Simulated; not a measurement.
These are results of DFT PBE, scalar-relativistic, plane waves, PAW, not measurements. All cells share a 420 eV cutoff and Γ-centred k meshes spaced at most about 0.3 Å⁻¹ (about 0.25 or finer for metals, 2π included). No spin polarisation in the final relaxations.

All energies are static (0 K, no zero-point motion). All come from trial cells, and lower structures may exist.

Problem. Order these relaxed structures of Nb2SiN2 by energy, lowest first, with the energy over the lowest of them.
A.

```
Nb Si N
1.0
     3.17319    0.00000    0.00000
    -1.58659    2.74806    0.00000
     0.00000    0.00000    9.63396
Nb Si N
2 1 2
Direct
  0.33333 0.66667 0.27219
  0.66667 0.33333 0.72781
  0.00000 0.00000 0.50000
  0.33333 0.66667 0.81048
  0.66667 0.33333 0.18952
```

B.

```
Nb Si N
1.0
     1.78527    1.03073    6.26930
    -1.78527    1.03073    6.26930
     0.00000   -2.06146    6.26930
Nb Si N
2 1 2
Direct
  0.08417 0.08417 0.08417
  0.91583 0.91583 0.91583
  0.50000 0.50000 0.50000
  0.60431 0.60431 0.60431
  0.39569 0.39569 0.39569
```

C.

```
Nb Si N
1.0
     3.47296    0.00000    0.00000
    -1.73648    3.00767    0.00000
     0.00000    0.00000    6.51899
Nb Si N
2 1 2
Cartesian
  0.0000 2.0051 1.9329
  1.7365 1.0026 4.5861
  0.0000 0.0000 0.0000
  0.0000 2.0051 4.1123
  1.7365 1.0026 2.4067
```

D.

```
Nb Si N
1.0
     4.15064    0.00000    0.00000
     0.00000    4.15064    0.00000
     0.00000    0.00000    3.52610
Nb Si N
2 1 2
Direct
  0.00000 0.50000 0.00000
  0.50000 0.00000 0.00000
  0.00000 0.00000 0.50000
  0.50000 0.50000 0.30813
  0.50000 0.50000 0.69187
```

Solution. C (0 meV/atom), A (82 meV/atom), B (317 meV/atom), D (391 meV/atom). Forms: C P-3m1; A P-3m1; B R-3m; D P4/mmm. D holds N–N pairs (shortest 1.35 Å) (bonds between like non-metal atoms; other contacts aren't counted).

No dispersion correction is applied, so the spacing and binding between layers, chains or molecules are poorly described (P-3m1 at 16.8 Å³/atom), and this can change margins and order among such cells. A magnetic state wasn't ruled out in cells without spin, among them R-3m. Cells relaxed within their symmetry can be saddle points. Some structure types and database cells were kept out of the candidates from the start, so a known form may be missing.

Time and hardware: 4 of the runs behind this (PBE cell relaxation; inputs of 5 atoms) took 26 to 95 s of wall time each, on one thread of Arm Neoverse V2. Launch command: `dft run input.yaml --threads 1 --pin off --max-ram 2560MiB --backend cpu --events-out ev --progress --plain --runs-dir out`. The hosts were shared, and the program was a development build.
